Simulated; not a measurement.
Crystal: Ga.

```
CELL_PARAMETERS angstrom
2.71648 0.00000 0.00000
0.00000 2.71648 0.00000
0.00000 0.00000 2.71648
ATOMIC_POSITIONS crystal
Ga 0.00000 0.00000 0.00000
```

The cell was built by a generator and needn't be a form met in nature.

- Program: an electronic-structure code
- Task: relaxation of cell and atoms
- Functional: RPBE
- Dispersion: D3(BJ)
- Potentials or basis: built-in PAW
- Cutoff: 420 eV (not typed: the program's choice for these potentials)
- k mesh: 10 × 10 × 10
- Occupations: fermi-dirac, width 0.05 eV
- Spin: no spin polarisation

At the start: volume 20.05 Å³/atom.

Q: How do energy, volume and symmetry change on relaxing?

A: It ends after 6 steps and the volume is 15.74 Å³/atom (-21.5 %); space group Pm-3m (No. 221, to 0.05 Å).

Step by step:
```csv
step,energy change (eV),largest force (eV/Å),volume (Å³)
1,0.0000,0.0000,20.05
2,-0.1857,0.0000,17.25
3,-0.2066,0.0000,14.89
4,-0.2219,0.0000,15.77
5,-0.2219,0.0000,15.74
6,-0.2204,0.0000,15.74
```

Final structure:
```
Ga
1.0
     2.50634    0.00000    0.00000
     0.00000    2.50634    0.00000
     0.00000    0.00000    2.50634
Ga
1
Direct
  0.00000 0.00000 0.00000
```

Caveat: the volume moved by over 15 %; the plane-wave basis is chosen anew once the cell has moved, so the energies of steps on either side of that aren't comparable; pairwise dispersion overbinds metals, which lowers pressure and volume; the PAW data sets come from PBE, with cores solved anew for the run's functional, which leaves a small shift of forces and pressure.

The RPBE+D3(BJ) cell relaxation behind this took 4.1 s of wall time on 2 threads of Arm Neoverse V1, with a peak memory of 0.28 GiB. Launch command: `dft run input.yaml --threads 2 --pin off --max-ram 5632MiB --backend cpu --events-out ev --progress --plain --runs-dir out`. The host was shared, so the time is rough. The program was a development build.
